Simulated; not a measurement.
**Two states of Ba2CoWO6**

```
CELL_PARAMETERS angstrom
-0.03141 4.13507 4.13627
4.20467 -0.03559 4.14045
4.11325 4.04782 0.05583
ATOMIC_POSITIONS crystal
Ba 0.26444 0.26304 0.24737
Ba 0.75245 0.74675 0.76160
Co 0.99121 0.00718 0.02763
O 0.74983 0.25026 0.26415
O 0.26837 0.73108 0.26496
O 0.25488 0.73296 0.75248
O 0.72375 0.27196 0.75456
O 0.26077 0.25343 0.73244
O 0.73671 0.73538 0.26363
W 0.48786 0.50023 0.50239
```

Method: PBE, with U_eff = 3.45 eV on Co d (all-electron-ortho-atomic projectors); PAW, plane waves to 420 eV, 4×4×4 (shifted by 0, 0.5, 0 steps) mesh, fermi-dirac occupations (width 0.1 eV), atoms fixed.

State A: no moments (no spin polarisation). State B: Co3 up (collinear spin).

Question: Compare the two self-consistent states.

Answer: State B is lower by 209.8 meV an atom at zero smearing; in free energy at this smearing B lies -202.7 meV an atom from A.

```json
{"state": "A", "free energy (meV/atom)": "202.7", "largest moment in a small sphere (μB)": "0.00", "net moment (μB/cell)": "0.00", "gap on mesh (eV)": "metal", "pressure (GPa)": "-7.3", "largest force (eV/Å)": "2.85"}
{"state": "B", "free energy (meV/atom)": "0.0", "largest moment in a small sphere (μB)": "2.55", "net moment (μB/cell)": "3.00", "gap on mesh (eV)": "2.04", "pressure (GPa)": "-4.2", "largest force (eV/Å)": "3.03"}
```

Origin: a strained cell with displaced atoms, so it need not be a known compound. Caveats: an odd or shifted mesh can miss the band edges, so this level's true gap may be smaller; no spin-orbit coupling, which can shift this gap by tenths of an eV; atoms or cell far from equilibrium; gaps of Fe, Co and Ni magnets come out low on these datasets; odd electron count without spin polarisation, so a magnetic state may lie lower; the Fermi level lies in a narrow band between gaps, which spin or distortion may split; the k mesh is coarse if the cell is a metal.

Timing: of two timed runs behind this (inputs of 10 atoms), the shorter took 75 s of wall time and the longer 99 s, on 2 threads (processor not recorded). The program was a development build.
